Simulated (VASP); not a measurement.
The system is AlP.

```
CELL_PARAMETERS angstrom
3.86997 0.00000 0.00000
0.00000 5.47297 0.00000
0.00000 0.00000 3.86997
ATOMIC_POSITIONS crystal
Al 0.00000 0.00000 0.00000
Al 0.50000 0.50000 0.50000
P 0.00000 0.25000 0.50000
P 0.50000 0.75000 0.00000
```

The cell was built by a generator and isn't the measured one.

```yaml
Program: VASP 6.6.1
Task: relaxation of cell and atoms
Functional: PBE
Potentials_or_basis: VASP PAW PBE potentials, release 64 (Al, P)
Cutoff: 600 eV
k_mesh: 6 × 5 × 6
Occupations: gaussian, width 0.02 eV
Spin: no spin polarisation
```

At the start: pressure 1.6 GPa; volume 20.49 Å³/atom.

Question: How do energy, volume and symmetry change on relaxing?

Answer: Over 6 steps the energy falls by 9.8 meV/atom and the volume is 20.87 Å³/atom (+1.8 %); space group Imm2 (No. 44, to 0.05 Å).

Step by step:
```csv
step,energy change (eV),largest force (eV/Å),pressure (GPa),volume (Å³)
1,0.0000,0.0000,1.55,81.97
2,-0.0215,0.0000,0.65,82.77
3,-0.0222,0.0000,0.62,82.80
4,-0.0258,0.0000,0.48,82.94
5,-0.0365,0.0000,0.07,83.36
6,-0.0392,0.0000,-0.02,83.47
```

Final structure:
```
Al P
1.0
     3.86997    0.00000    0.00000
     0.00000    5.47297    0.00000
     0.00000    0.00000    3.94080
Al P
2 2
Cartesian
  0.0000 5.4730 0.0000
  1.9350 2.7365 1.9704
  3.8700 1.3682 1.9704
  1.9350 4.1047 3.9408
```

Caveat: the run breaks the cell's symmetry a little.

Run time: the PBE cell relaxation behind this (4 atoms in its input) took 19 s of wall time on 4 MPI ranks of AMD EPYC 9R45 (Zen 5). Command: `mpirun -np 4 vasp_std > vasp.out`. The host was shared with other jobs, which can slow a run.
